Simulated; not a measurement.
Computed with DFT PBE, scalar-relativistic, plane waves, PAW. Cutoff 420 eV, Γ-centred meshes of about 0.25 Å⁻¹ or finer for metals and 0.3 Å⁻¹ for insulators (2π included), Gaussian smearing. No spin polarisation.

Relaxed structures of BiS₇, with energies over the first row. Coordination counts S atoms around Bi (those within 1.25 times the shortest such distance or 1.15 times the sum of covalent radii; a plus sign parts nearer from farther groups).

| # | form | sites | V (Å³/atom) | coordination | ΔE (meV/atom) |
| --- | --- | --- | --- | --- | --- |
| 1 | R-3 | Bi 3b; S 18f, 3a | 25.7 | Bi 6 | 0 |
| 2 | P-3m1 | Bi 1b; S 6i, 1a | 24.8 | Bi 2 | 14 |
| 3 | P4/mmm | Bi 1a; S 2h, 1c, 2g, 1b, 1d | 20.3 | Bi 4+2 | 109 |

A further structure, relaxed alike:

Space group P4/m (No. 83). a = 5.702 Å, b = 5.702 Å, c = 5.662 Å, α = 90.00°, β = 90.00°, γ = 90.00°
```csv
atom,site,symmetry,x,y,z
Bi,1b,4/m..,0.0000,0.0000,0.5000
S,4j,m..,0.5481,0.2456,0.0000
S,2f,2/m..,0.0000,0.5000,0.5000
S,1a,4/m..,0.0000,0.0000,0.0000
```

Problem. Place it among the others.

Solution. It falls between rows 2 and 3, 54 meV/atom above row 1, with space group P4/m (No. 83) and 23.0 Å³/atom. Counting S atoms around Bi, this cell and row 1 both have Bi 6. This cell holds S–S units of three or more atoms (shortest 2.09 Å); row 1 holds S–S pairs (shortest 2.00 Å). Bi is surrounded by 6 S at 2.83–2.85 Å; S on a site of symmetry m is surrounded by 2 S at 2.09 Å, 3 S at 2.85–2.95 Å, 2 S at 3.17 Å and 1 S at 3.42 Å; S on a site of symmetry 2/m has 2 Bi at 2.85 Å and 4 S at 3.17 Å; around S on a site of symmetry 4/m lie 2 Bi at 2.83 Å, 4 S at 2.93 Å and 4 S at 3.42 Å.

Even the lowest cell shown lies +0.33 eV/atom against the elements' standard structures at this level. For metals, differences of a few meV/atom aren't resolved. No dispersion correction is applied, so the spacing and binding between layers, chains or molecules are poorly described (P-3m1), and this can change margins and order among such cells. Spin–orbit coupling, which can matter for Bi, is left out. In R-3, P-3m1, P4/m, P4/mmm an odd number of electrons in the primitive cell allows no gap without spin; a larger cell or a magnetic state could open one. With atoms moved at random, row 1 (by 276 meV/atom) fell into a lower structure. Row 2, row 3 and the further cell had no clear such test and can be saddle points. Some structure types and database cells were kept out of the candidates from the start, so a known form may be missing.

Wall times, where recorded: PBE cell relaxation (4 runs, 8 atoms), 99 s to 2.3 min each on one thread; PBE phonon run, 3.6 min on 3 threads. They ran on Intel Xeon at 2.7 GHz. Launch command of the longest: `dft run input.yaml --threads 3 --pin off --max-ram 7680MiB --backend cpu --events-out ev --progress --plain --runs-dir out`. This isn't a like-for-like benchmark. The hosts were shared, and the program was a development build.
